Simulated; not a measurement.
input.yaml

```yaml
crystal:
  lattice:
    - [3.0722008964, 0.0, 0.0]
    - [0.0, 3.0722008964, 0.0]
    - [0.0, 0.0, 3.0722008964]
  atoms:
    - { symbol: Cd, position: [0.0, 0.0, 0.0] }
hamiltonian:
  xc: pbe
  pseudopotentials:
    kind: paw
    paw:
      Cd: "pseudopotentials/Cd.paw"
basis:
  ecutwfc: 420
  fft_grid_basis: typed
kpoints:
  mp_grid: { grid: [17, 17, 17], shift: [0, 0, 0] }
magnetization:
  spin_polarized: false
scf:
  occupations: { method: fermi_dirac, width: 0.1 }
output:
  stress: true
```

and its output:

```
Engine: dft, x86_64-unknown-linux-gnu
Pseudopotentials: kind: paw
Pseudopotential: Cd, paw, valence charge 20, recommended cutoff 420 eV (normal) 
Functional definition: PBE
  parameter kappa = 0.804
  parameter beta = 0.06672455060314922
  exchange = pbe_x(kappa = kappa, mu = beta*pi^2/3)
  correlation = pbe_c(beta = beta)
Crystal: 1 atoms, lattice volume = 28.997 Å³
Basis set: ecut = 420 eV, 587 PW (Γ)
Bands: 14, of which v1, the nominal top of the filled ones, is band 10 counted from 1 (9 counted from 0)
Symmetry: 48 space group operations
Space group: Pm-3m (ITA 221), of the structure as read, at distance tolerance 3.1e-5 Å
k-points: 165 of 4913
Non-local potential: Cd, projectors of the file, l = 0: 3, l = 1: 2, l = 2: 2, l = 3: 1
PAW form: soft (Blöchl's): semilocal exchange-correlation on the pseudo side does not see the compensation charge
PAW one-centre angular grid: Cd, 590 points (default); XC on 64 Gauss nodes
Initial density: superposition of atomic densities (neutral atoms: chi_scale 0, normalization atom), corrected by the library's trained network
Initial wavefunctions: pseudopotential atomic-orbital guess
Functional: x = pbe(κ = 0.804, μ = 0.2195149727645171), c = pbe(β = 0.06672455060314922)
SCF iter   1: F=—  HF=-8254.320702 eV  |F-HF|=—  |Δ(HF+E_count)|=         —  Δρ=5.16e-4  dr2=4.68e-5  ethr=1.77e-3  ⟨swp⟩=5.5  Hψ=11847  notcnv=0
SCF iter   2: F=—  HF=-8254.320955 eV  |F-HF|=—  |Δ(HF+E_count)|=   2.53e-4  Δρ=2.74e-4  dr2=1.14e-5  ethr=2.34e-7  ⟨swp⟩=2.4  Hψ=5418  notcnv=0
SCF iter   3: F=—  HF=-8254.320981 eV  |F-HF|=—  |Δ(HF+E_count)|=   2.53e-5  Δρ=5.16e-5  dr2=6.26e-7  ethr=5.72e-8  ⟨swp⟩=2.3  Hψ=3199  notcnv=0
iter 4 did not close the SCF: its close was put off for the readings that it lacked (scf_convergence_deferred on its scf_iter line)
SCF iter   4: F=-8254.320982 eV  HF=-8254.320982 eV  |F-HF|=1.15e-8  |Δ(HF+E_count)|=   1.10e-6  Δρ=6.20e-6  dr2=1.36e-8  ethr=3.13e-9  ⟨swp⟩=2.1  Hψ=3245  notcnv=0
iter 5 did not close the SCF: its close was put off for the readings that it lacked (scf_convergence_deferred on its scf_iter line)
SCF iter   5: F=-8254.320982 eV  HF=-8254.320982 eV  |F-HF|=1.05e-9  |Δ(HF+E_count)|=   1.41e-8  Δρ=2.03e-6  dr2=1.25e-9  ethr=6.80e-11  ⟨swp⟩=2.0  Hψ=3272  notcnv=0
SCF iter   6: F=-8254.320982 eV  HF=-8254.320982 eV  |F-HF|=1.27e-11  |Δ(HF+E_count)|=  4.26e-10  Δρ=2.87e-7  dr2=1.64e-11  ethr=6.24e-12  ⟨swp⟩=2.0  Hψ=6443  notcnv=0
SCF 1 converged in 6 iterations: F = -8254.320982 eV  dr2 = 1.64e-11
SCF converged after 6 iterations
Free energy (F): -8254.320982 eV
Harris-Foulkes:  -8254.320982 eV  (|F-HF|=1.27e-11)
Internal energy: -8254.307297 eV  (E = F + TS)
E sigma→0 (E₀):  -8254.314139 eV
Entropy (-TS):   -0.013685 eV (-13.685 meV/atom)
Fermi energy:    9.759988 eV
--- Per-component energies (eV) ---
  E_band       = -483.160217
  E_kinetic    = 504.362112
  E_local      = -3484.971342  (includes V_loc(G=0)·N_el)
  E_nonlocal   = 31.943279
  E_hartree    = 1612.847276
  E_xc         = -176.359802
  E_vxc        = -221.073998  (∫ρ·V_xc dr)
  E_paw        = -4082.401868  (= ΣΔE_a)
  E_vpaw       = -539.114568  (= ΣTr[D̂ρ^β])
  E_aug_tail   = 0.000013  (compensation charges beyond the density's cutoff)
  E_ewald      = -2659.726964
  E_smearing   = -0.013685  (= −TS)
  E_closure    = -0.000000  (closes the sum)
  Σ components = -8254.320982   (vs F -8254.320982, Δ=0.00e0)
--- Stress (GPa, compression-positive) ---
       -1.761812      -0.000000       0.000000
        0.000000      -1.761812       0.000000
        0.000000       0.000000      -1.761812
  P = ⅓ Tr σ = -1.7618 GPa (-17.618 kbar)
```

Cost: the PBE equation of state behind this took 5.7 s of wall time on one thread (processor not recorded). The program was a development build.
